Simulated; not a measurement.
Method: DFT PBE, scalar-relativistic, plane waves, PAW. Settings: cutoff 420 eV, Γ-centred meshes spaced at most about 0.3 Å⁻¹, and about 0.25 Å⁻¹ or finer for metals (2π included), Gaussian smearing. No spin polarisation.

Each guess is relaxed in cell and atoms at zero pressure, on a coarse mesh first where it starts far from rest and then on a converged one. The steps can't lower the symmetry of the start, but it can rise. Energies are static (0 K, no zero-point motion).

Two unrelaxed guesses for BiTe₃O₂:

A.

```cif
data_structure
_symmetry_space_group_name_H-M 'P6/mmm'
_symmetry_Int_Tables_number 191
_cell_length_a 6.9248
_cell_length_b 6.9248
_cell_length_c 3.6428
_cell_angle_alpha 90.000
_cell_angle_beta 90.000
_cell_angle_gamma 120.000
_cell_volume 151.28
loop_
_atom_site_label
_atom_site_type_symbol
_atom_site_symmetry_multiplicity
_atom_site_Wyckoff_symbol
_atom_site_fract_x
_atom_site_fract_y
_atom_site_fract_z
_atom_site_occupancy
Bi1 Bi 1 b 0.00000 0.00000 0.50000 1
Te1 Te 3 f 0.50000 0.50000 0.00000 1
O1 O 2 d 0.33333 0.66667 0.50000 1
```

B.

```cif
data_structure
_symmetry_space_group_name_H-M 'P-6m2'
_symmetry_Int_Tables_number 187
_cell_length_a 4.8952
_cell_length_b 4.8952
_cell_length_c 8.4444
_cell_angle_alpha 90.000
_cell_angle_beta 90.000
_cell_angle_gamma 120.000
_cell_volume 175.24
loop_
_atom_site_label
_atom_site_type_symbol
_atom_site_symmetry_multiplicity
_atom_site_Wyckoff_symbol
_atom_site_fract_x
_atom_site_fract_y
_atom_site_fract_z
_atom_site_occupancy
Bi1 Bi 1 e 0.66667 0.33333 0.00000 1
Te1 Te 1 c 0.33333 0.66667 0.00000 1
Te2 Te 2 g 0.00000 0.00000 0.64371 1
O1 O 2 g 0.00000 0.00000 0.10944 1
```

Task: Which guess leads to the lower structure, and by how much?

Result: B ends lower, by 52 meV/atom. A: P6/mmm at 25.2 Å³/atom → P6/mmm at 22.2 Å³/atom; B: P-6m2 at 29.2 Å³/atom → P-6m2 at 39.6 Å³/atom. The shortest distance is 2.55 Å (Te–O) in the end of A and 1.87 Å (Te–O) in the end of B. The end of A holds Te–Te chains (shortest 2.99 Å); the end of B holds Te–Te pairs (shortest 2.82 Å). End of A. Conventional cell: a = 7.170 Å, c = 2.993 Å. Bi is surrounded by 2 Bi at 2.99 Å; around Te lie 4 O at 2.55 Å and 2 Te at 2.99 Å; around O lie 6 Te at 2.55 Å and 2 O at 2.99 Å. End of B. Conventional cell: a = 5.122 Å, c = 10.459 Å. Bi is surrounded by 3 Te at 2.96 Å and 6 O at 3.54 Å; around Te on a site of symmetry -6m2 lie 3 Bi at 2.96 Å and 6 O at 3.54 Å; O is surrounded by 1 Te at 1.87 Å, 3 Bi at 3.54 Å and 3 Te at 3.54 Å; 1 more site not described.

Ends held by symmetry can be saddle points. Neither end is the lowest form computed: that has space group P6/mmm (No. 191) and lies 0.35 eV/atom below the better end. Even the lowest of the cells shown lies +0.18 eV/atom against the elements. Weakly bound directions are ill-defined at this level, which has no dispersion term (P-6m2), and this can change margins and order among such cells. Spin–orbit coupling, which can matter for Bi and Te, is left out. In P-6m2, P6/mmm an odd number of electrons in the primitive cell allows no gap without spin; a larger cell or a magnetic state could open one. Some structure types and database cells were kept out of the candidates from the start, so a known form may be missing.
